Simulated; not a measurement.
BiB₂As, ordered on the zincblende lattice with 4 atoms a cell, 4 atoms and 36 valence electrons in a cell of about 68 Å³, was run 8 times in a PAW code, each time on 2 threads of Intel(R) Xeon(R) Platinum 8375C CPU @ 2.90GHz (Ice Lake), on a shared host. The times are single readings and vary with the host's load.

```
                               run  k mesh  irreducible k  cutoff (eV)  plane waves  bands  SCF iterations  wall time  peak host memory (GiB)
                   relaxation, PBE   8×8×8             65          420         1347     22              60       33 s                    0.52
                relaxation, r2SCAN   8×8×8             65          500         1743     22              30       41 s                     0.6
                        bands, PBE   8×8×8             65          420         1297     23               7          ?                       ?
              single point, r2SCAN   8×8×8             65          500         1743     23               7       11 s                    0.58
               single point, HSE06   6×6×6             32          420         1297     23              17    3.6 min                     1.9
             single point, PBE+SOC   8×8×8             65          420         1297     46               9          ?                       ?
G0W0, PBE, 203 empty bands, 120 eV   4×4×4             13          420         1297     22               7          ?                       ?
                single point, PBE0   6×6×6             32          420         1297     23              19          ?                       ?
```

(1) Estimate the missing times and memories.

## Answers

(1)

| run | wall time | peak host memory (GiB) |
| --- | --- | --- |
| bands, PBE | 6.6 s | 0.49 |
| G0W0, PBE, 203 empty bands, 120 eV | 87 s | 0.69 |
| single point, PBE0 | 3.7 min | 2 |
| single point, PBE+SOC | 24 s | 0.82 |

Only the levels marked +SOC include spin-orbit coupling.
